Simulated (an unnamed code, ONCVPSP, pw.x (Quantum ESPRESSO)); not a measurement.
Equation-of-state test of one ONCV potential (germanium)

ONCVPSP 4.0.1 input, shortened (lines: element, Z, core and valence counts, functional; n l f; lmax; l rc ep ncon nbas qcut; lloc lpopt rc5 dvloc0; l nproj debl; icmod fcfact rcfact), PBE, scalar-relativistic:

```
  Ge 32.00    6    2        4      upf
    1    0    2.00
    2    0    2.00
    2    1    6.00
    3    0    2.00
    3    1    6.00
    3    2   10.00
    4    0    2.00
    4    1    2.00
    1
    0    1.80    0.00    4    7    3.70
    1    1.80    0.00    4    7    3.70
    1    5    1.80    0.00
    0    2    0.90
    1    0    2.30
    3    3.75    1.60
```

Atomic tests: cutoffs needed: 13 Ha and 33 Ha (the cutoffs (Ha) at which the residual kinetic energy of the hardest occupied pseudo-wave falls to 1 and 0.1 mHa per electron); ghost test: no bound ghost flagged; no localised positive-energy state flagged; largest excitation error: -683 meV (all-electron minus pseudo) for 4s1 4p0, out of 4 test configurations.

Crystal test: bcc Ge in pw.x 7.5, no spin, 14³ k-points, Fermi–Dirac smearing 0.01 Ry, cutoffs 80/320 Ry. The reference is all-electron LAPW (unnamed code) with the same functional, mesh and smearing; V0 and B0 come from Birch–Murnaghan fits to the pressures at five volumes. Errors are pseudo minus all-electron; Δ is the rms difference of the E(V) curves that follow from these fits, minima aligned, over ±6 % about the mean V0. Mesh and smearing are coarse, so the numbers serve the comparison and aren't converged zero-temperature values; the lattice is a test structure that the element need not adopt.

```json
{"V (Å³/atom)": "18.392", "P all-electron (GPa)": "3.30", "P pseudo (GPa)": "-5.32"}
{"V (Å³/atom)": "18.876", "P all-electron (GPa)": "1.36", "P pseudo (GPa)": "-6.50"}
{"V (Å³/atom)": "19.360", "P all-electron (GPa)": "-0.33", "P pseudo (GPa)": "-7.50"}
{"V (Å³/atom)": "19.844", "P all-electron (GPa)": "-1.80", "P pseudo (GPa)": "-8.35"}
{"V (Å³/atom)": "20.328", "P all-electron (GPa)": "-3.08", "P pseudo (GPa)": "-9.08"}
```

All-electron: a0 = 3.377 Å (V0 = 19.26 Å³/atom), B0 = 64.5 GPa.

Pseudopotential: mean pressure error (GPa): -7.24. The pressure does not cross zero within the volumes sampled, so no fit is given. This is a poor potential for the solid.

Problem. At the middle volume, how do free energy and pressure move when the wave cutoff is lowered (ecutrho kept at four times it)?

Solution.

| cutoff (Ry) | shift of F (meV/atom) | shift of P (GPa) |
| --- | --- | --- |
| 36 | +34.2 | -0.15 |
| 48 | +29.2 | -0.16 |
| 64 | +8.8 | -0.32 |

The run at the middle volume (104 k-points, 6 iterations) took about 9.8 s on one core of a shared host (Intel(R) Xeon(R) Processor @ 2.60GHz, 24 threads, 31 GiB, load 6).
